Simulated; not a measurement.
# Gaps and volumes of ordered (Ga,In)N (zincblende)

Small ordered supercells, each relaxed with r2SCAN; x is the share of In. They stand for particular orderings, not for the random alloy. Computed values alone, no measurements; non-magnetic cells, some hypothetical.

InGa3N4 (Pmm2, 8 atoms):
Space group Pmm2 (No. 25). a = 3.256 Å, b = 6.553 Å, c = 4.622 Å, α = 90.00°, β = 90.00°, γ = 90.00°

| atom | site | symmetry | x | y | z |
| --- | --- | --- | --- | --- | --- |
| Ga | 2g | m.. | 0.0000 | 0.7599 | 0.9997 |
| N | 2h | m.. | 0.5000 | 0.7685 | 0.2356 |
| Ga | 1c | mm2 | 0.5000 | 0.0000 | 0.4971 |
| N | 1a | mm2 | 0.0000 | 0.0000 | 0.7397 |
| In | 1d | mm2 | 0.5000 | 0.5000 | 0.4986 |
| N | 1b | mm2 | 0.0000 | 0.5000 | 0.7940 |

InGaN2 (P-4m2, 4 atoms):
Space group P-4m2 (No. 115). a = 3.340 Å, b = 3.340 Å, c = 4.792 Å, α = 90.00°, β = 90.00°, γ = 90.00°
```json
{"atom": "Ga", "site": "1a", "symmetry": "-4m2", "x": "0.0000", "y": "0.0000", "z": "0.0000"}
{"atom": "N", "site": "2g", "symmetry": "2mm.", "x": "0.0000", "y": "0.5000", "z": "0.2199"}
{"atom": "In", "site": "1c", "symmetry": "-4m2", "x": "0.5000", "y": "0.5000", "z": "0.5000"}
```

In2GaN3 (Imm2, 6 atoms):
Space group Imm2 (No. 44). a = 3.399 Å, b = 10.252 Å, c = 4.845 Å, α = 90.00°, β = 90.00°, γ = 90.00°
```tsv
atom	site	symmetry	x	y	z
Ga	2a	mm2	0.0000	0.0000	0.0023
N	2b	mm2	0.5000	0.0000	0.7845
In	4d	m..	0.5000	0.1637	0.5009
N	4d	m..	0.0000	0.1559	0.2307
```

In3GaN4 (R3m, 8 atoms):
Space group R3m:H (No. 160). a = 3.446 Å, b = 3.446 Å, c = 33.940 Å, α = 90.00°, β = 90.00°, γ = 120.00°
```csv
atom,site,symmetry,x,y,z
Ga,3a,3m,0.6667,0.3333,0.3324
In,3a,3m,0.6667,0.3333,0.0801
In,3a,3m,0.3333,0.6667,0.1666
In,3a,3m,0.0000,0.0000,0.2530
N,3a,3m,0.6667,0.3333,0.0159
N,3a,3m,0.3333,0.6667,0.1032
N,3a,3m,0.0000,0.0000,0.1897
N,3a,3m,0.6667,0.3333,0.2757
```

In3GaN4 (P-43m, 8 atoms):
Space group P-43m (No. 215). a = 4.871 Å, b = 4.871 Å, c = 4.871 Å, α = 90.00°, β = 90.00°, γ = 90.00°
```json
{"atom": "Ga", "site": "1a", "symmetry": "-43m", "x": "0.0000", "y": "0.0000", "z": "0.0000"}
{"atom": "N", "site": "4e", "symmetry": ".3m", "x": "0.2343", "y": "0.2343", "z": "0.2343"}
{"atom": "In", "site": "3c", "symmetry": "-42.m", "x": "0.5000", "y": "0.5000", "z": "0.0000"}
```

d is direct, i indirect.
```
                    cell      x  volume (Å³/atom)  gap, PBE (eV)  gap, r2SCAN (eV)  gap, HSE06 (eV)
 InGa3N4 (Pmm2, 8 atoms)  0.250             12.33     0.90 d (Γ)        1.26 d (Γ)       2.05 d (Γ)
 InGaN2 (P-4m2, 4 atoms)  0.500             13.36     0.32 d (Γ)        0.64 d (Γ)       1.37 d (Γ)
 In2GaN3 (Imm2, 6 atoms)  0.667             14.07     0.05 d (Γ)        0.35 d (Γ)       1.03 d (Γ)
  In3GaN4 (R3m, 8 atoms)  0.750             14.54              0        0.13 d (Γ)       0.79 d (Γ)
In3GaN4 (P-43m, 8 atoms)  0.750             14.45              0        0.28 d (Γ)       0.95 d (Γ)
```

Problem. Which of the orderings at x = 0.750 has the lowest r2SCAN energy?

Solution. In3GaN4 (P-43m, 8 atoms); above it In3GaN4 (R3m, 8 atoms) by 27 meV an atom.

No spin-orbit coupling is included; it can move band edges with weight on the heavy atoms by tenths of an eV.

Gaps or overlaps of about a tenth of an eV are at the limit of these meshes: between the points read a gap can be smaller or closed.

The meshes of the hybrids are coarse, so their gaps aren't converged to the digits shown.

Wall time of the runs with 4 to 8 atoms in the input: PBE band structure (5 runs), 5.8 to 20 s each on 2 to 4 threads; r2SCAN single point (5 runs), 8.9 to 40 s each on 2 to 4 threads; PBE relaxation (5 runs), 29 to 93 s each on 2 to 4 threads; r2SCAN relaxation (5 runs), 29 s to 2.3 min each on 2 to 4 threads; HSE06 single point (5 runs), 44 s to 8 min each on 2 to 4 threads, plus one NVIDIA H100 GPU for 3 of the runs. They ran on 2 to 4 threads of AMD EPYC 7R13 (Zen 3) or Arm Neoverse V2 (where recorded), plus one NVIDIA H100 GPU for 3 of the runs. Launch command of the longest: `dft run input.yaml --threads 4 --pin off --max-ram 6451MiB --backend cpu --events-out ev --progress --plain --runs-dir out`. The times give a sense of scale, and aren't a controlled comparison. Some hosts were shared with other jobs. The program was a development build.
